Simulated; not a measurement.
Level of theory: DFT PBE, scalar-relativistic, plane waves, PAW. All cells share a 420 eV cutoff and Γ-centred k meshes spaced at most about 0.3 Å⁻¹ (2π included). No spin polarisation.

These are static total energies at zero pressure.

Two forms of Sn3GeO8 were relaxed alike.

A.

Space group Cmmm (No. 65). a = 6.692 Å, b = 6.721 Å, c = 6.319 Å, α = 90.00°, β = 90.00°, γ = 90.00°
```csv
atom,site,symmetry,x,y,z
Sn,2c,mmm,0.5000,0.0000,0.5000
Sn,4k,mm2,0.0000,0.0000,0.7565
Ge,2b,mmm,0.5000,0.0000,0.0000
O,4g,2mm,0.2072,0.0000,0.0000
O,4h,2mm,0.1923,0.0000,0.5000
O,8n,m..,0.5000,0.8128,0.7660
```

B.

Space group Immm (No. 71). a = 6.312 Å, b = 6.710 Å, c = 6.727 Å, α = 90.00°, β = 90.00°, γ = 90.00°
```tsv
atom	site	symmetry	x	y	z
Sn	2b	mmm	0.5000	0.0000	0.0000
Sn	4f	2mm	0.2507	0.5000	0.0000
Ge	2a	mmm	0.0000	0.0000	0.0000
O	4g	m2m	0.0000	0.7014	0.0000
O	4h	m2m	0.0000	0.1966	0.5000
O	8m	.m.	0.7671	0.0000	0.1868
```

Question: Which arrangement of the elements on these sites is preferred, and by what margin?

Answer: A is lower, by 4 meV/atom. The two share one framework of sites and differ in which element sits where. A has Sn and Ge ordered on rutile sites, space group Cmmm (No. 65), 11.8 Å³/atom and a gap of 0.63 eV on its mesh; B has Sn and Ge ordered on rutile sites, space group Immm (No. 71), 11.9 Å³/atom and a gap of 0.67 eV. Counting O atoms around Ge and Sn (those within 1.25 times the shortest such distance or 1.15 times the sum of covalent radii, 1.27 where that leaves under three), A and B both have Sn 6, Ge 6. In A, Sn on a site of symmetry mmm has 6 O at 2.06–2.10 Å; around Ge lie 6 O at 1.94–1.96 Å; O on a site of symmetry 2mm has 1 Ge at 1.96 Å and 2 Sn at 2.07 Å; 3 more sites not described. In B, Sn on a site of symmetry mmm has 6 O at 2.04–2.10 Å; around Ge lie 6 O at 1.93–2.00 Å; O on a site of symmetry m2m has 1 Ge at 2.00 Å and 2 Sn at 2.08 Å; 3 more sites not described. Both come from invented guesses.

Kohn–Sham gaps at this level usually fall short of measured ones. Cells relaxed within their symmetry can be saddle points.
